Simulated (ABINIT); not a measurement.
A run of ABINIT 10.8.3 (patched build):

Contents of run.abi:

```
pp_dirpath "./"
pseudos "Ti.GGA_PBE-JTH.xml, S.GGA_PBE-JTH.xml"

acell 3*1.0 Angstrom
rprim
     3.2476113300     0.0000000000     0.0000000000
     0.0000000000     3.2476113300     0.0000000000
     0.0000000000     0.0000000000     3.2476113300
ntypat 2
znucl 22 16
natom 2
typat 1 2
xred
     0.0000000000     0.0000000000     0.0000000000
     0.5000000000     0.5000000000     0.5000000000

ecut 20.0
pawecutdg 40.0
pawxcdev 0

kptopt 1
ngkpt 8 8 8
nshiftk 1
shiftk 0.0 0.0 0.0

ixc 11

nband 13
occopt 3
tsmear 0.05 eV

nstep 100
tolvrs 1.0e-9

iomode 3
prtwf 0
prtden 0
prteig 0
prtebands 0
enunit 2
```

Potentials or basis: JTH PAW PBE v2.0.

The run is started by

```bash
$ abinit run.abi > log 2>&1
```

Hardware: 1 thread of Intel(R) Xeon(R) Platinum 8488C (Sapphire Rapids), with other jobs on the host.

How long does it take, and how much memory?

It took 13 s on 1 thread of Intel(R) Xeon(R) Platinum 8488C (Sapphire Rapids) (shared host), peak memory 0.1 GiB. Counts: scf iterations 13, mpi ranks 1, k points 35, bands 13, plane waves 1008.
